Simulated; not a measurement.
Computed with an electronic-structure code, DFT PBE, scalar-relativistic, plane waves, PAW. Several structures of Yb₄ScTl were relaxed, and the powder pattern of one of them was computed from 10° to 70° in 2θ (λ = 1.5406 Å; lines under 1 % are left out).

Cu Kα1 powder pattern (kinematic, no thermal factors).
```csv
2θ (°),relative intensity
15.90,5
21.25,4
28.47,1
28.97,5
30.45,100
32.11,26
32.77,5
35.80,62
37.65,1
39.39,5
43.44,4
47.86,2
50.41,25
50.73,2
52.62,20
53.20,1
55.30,2
57.66,1
60.04,15
61.03,25
62.99,10
63.36,12
64.59,2
65.78,1
67.16,2
68.59,2
68.69,1
```

Problem. Which structure gives it?
A.

Space group P-3m1 (No. 164). a = 3.618 Å, b = 3.618 Å, c = 16.712 Å, α = 90.00°, β = 90.00°, γ = 120.00°
```json
{"atom": "Yb", "site": "2d", "symmetry": "3m.", "x": "0.3333", "y": "0.6667", "z": "0.8373"}
{"atom": "Yb", "site": "2d", "symmetry": "3m.", "x": "0.3333", "y": "0.6667", "z": "0.3474"}
{"atom": "Sc", "site": "1a", "symmetry": "-3m.", "x": "0.0000", "y": "0.0000", "z": "0.0000"}
{"atom": "Tl", "site": "1b", "symmetry": "-3m.", "x": "0.0000", "y": "0.0000", "z": "0.5000"}
```

B.

Space group P-6m2 (No. 187). a = 3.611 Å, b = 3.611 Å, c = 16.832 Å, α = 90.00°, β = 90.00°, γ = 120.00°
| atom | site | symmetry | x | y | z |
| --- | --- | --- | --- | --- | --- |
| Yb | 2h | 3m. | 0.3333 | 0.6667 | 0.6623 |
| Yb | 2g | 3m. | 0.0000 | 0.0000 | 0.8471 |
| Sc | 1f | -6m2 | 0.6667 | 0.3333 | 0.5000 |
| Tl | 1e | -6m2 | 0.6667 | 0.3333 | 0.0000 |

C.

Space group P4mm (No. 99). a = 4.710 Å, b = 4.710 Å, c = 8.591 Å, α = 90.00°, β = 90.00°, γ = 90.00°
| atom | site | symmetry | x | y | z |
| --- | --- | --- | --- | --- | --- |
| Yb | 1b | 4mm | 0.5000 | 0.5000 | 0.0042 |
| Yb | 2c | 2mm. | 0.0000 | 0.5000 | 0.3231 |
| Yb | 1b | 4mm | 0.5000 | 0.5000 | 0.6247 |
| Sc | 1a | 4mm | 0.0000 | 0.0000 | 0.6430 |
| Tl | 1a | 4mm | 0.0000 | 0.0000 | 0.9984 |

Solution. A. Its strongest line, at 2θ = 30.45°, has d = λ/(2 sin θ) = 2.934 Å and is the (1 0 2) reflection of the conventional P-3m1 cell with a = 3.618 Å, c = 16.712 Å. The others have their strongest lines at 32.8° (B); 34.0° (C).

The cells needn't be stable.
